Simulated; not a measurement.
Level of theory: DFT PBE, scalar-relativistic, plane waves, PAW, and for the lanthanide a 4f-in-core norm-conserving potential. Several structures of HoSiI4 were relaxed, and the powder pattern of one of them was computed from 10° to 70° in 2θ (λ = 1.5406 Å; lines under 1 % are left out).

Cu Kα1 powder pattern (kinematic, no thermal factors).
2θ (°) (relative intensity): 10.84 (55), 16.29 (5), 21.77 (19), 25.18 (2), 25.77 (100), 27.31 (3), 27.48 (21), 30.13 (51), 33.52 (81), 37.48 (45), 38.60 (2), 41.89 (15), 44.36 (46), 44.39 (14), 44.72 (3), 45.80 (10), 46.65 (9), 47.56 (2), 49.94 (12), 52.01 (14), 52.88 (3), 52.98 (3), 54.56 (10), 56.35 (2), 56.73 (18), 57.06 (16), 59.44 (12), 60.23 (3), 62.65 (4), 64.56 (27), 66.33 (3), 68.56 (3)

**Question.** Which structure gives it?
A.

```cif
data_structure
_symmetry_space_group_name_H-M 'P-6m2'
_symmetry_Int_Tables_number 187
_cell_length_a 4.0811
_cell_length_b 4.0811
_cell_length_c 16.3138
_cell_angle_alpha 90.000
_cell_angle_beta 90.000
_cell_angle_gamma 120.000
_cell_volume 235.31
loop_
_atom_site_label
_atom_site_type_symbol
_atom_site_symmetry_multiplicity
_atom_site_Wyckoff_symbol
_atom_site_fract_x
_atom_site_fract_y
_atom_site_fract_z
_atom_site_occupancy
Ho1 Ho 1 f 0.66667 0.33333 0.50000 1
Si1 Si 1 e 0.66667 0.33333 0.00000 1
I1 I 2 h 0.33333 0.66667 0.62105 1
I2 I 2 g 0.00000 0.00000 0.88397 1
```

B.

```cif
data_structure
_symmetry_space_group_name_H-M 'R3m:H'
_symmetry_Int_Tables_number 160
_cell_length_a 9.3458
_cell_length_b 9.3458
_cell_length_c 10.0678
_cell_angle_alpha 90.000
_cell_angle_beta 90.000
_cell_angle_gamma 120.000
_cell_volume 761.55
loop_
_atom_site_label
_atom_site_type_symbol
_atom_site_symmetry_multiplicity
_atom_site_Wyckoff_symbol
_atom_site_fract_x
_atom_site_fract_y
_atom_site_fract_z
_atom_site_occupancy
Ho1 Ho 3 a 0.00000 0.00000 0.33143 1
Si1 Si 3 a 0.00000 0.00000 0.05894 1
I1 I 9 b 0.84687 0.15313 0.49431 1
I2 I 3 a 0.00000 0.00000 0.81719 1
```

C.

```cif
data_structure
_symmetry_space_group_name_H-M 'P2/m'
_symmetry_Int_Tables_number 10
_cell_length_a 8.0988
_cell_length_b 4.2969
_cell_length_c 8.6755
_cell_angle_alpha 90.000
_cell_angle_beta 116.332
_cell_angle_gamma 90.000
_cell_volume 270.58
loop_
_atom_site_label
_atom_site_type_symbol
_atom_site_symmetry_multiplicity
_atom_site_Wyckoff_symbol
_atom_site_fract_x
_atom_site_fract_y
_atom_site_fract_z
_atom_site_occupancy
Ho1 Ho 1 h 0.50000 0.50000 0.50000 1
Si1 Si 1 a 0.00000 0.00000 0.00000 1
I1 I 2 m 0.56916 0.00000 0.28997 1
I2 I 2 n 0.91297 0.50000 0.74187 1
```

**Answer.** A. Its strongest line, at 2θ = 25.77°, has d = λ/(2 sin θ) = 3.454 Å and is the (1 0 1) reflection of the conventional P-6m2 cell with a = 4.081 Å, c = 16.314 Å. The others have their strongest lines at 28.3° (B); 29.3° (C).

The cells needn't be stable.

The lanthanide is trivalent by construction, without f bands, f moments or other valences.
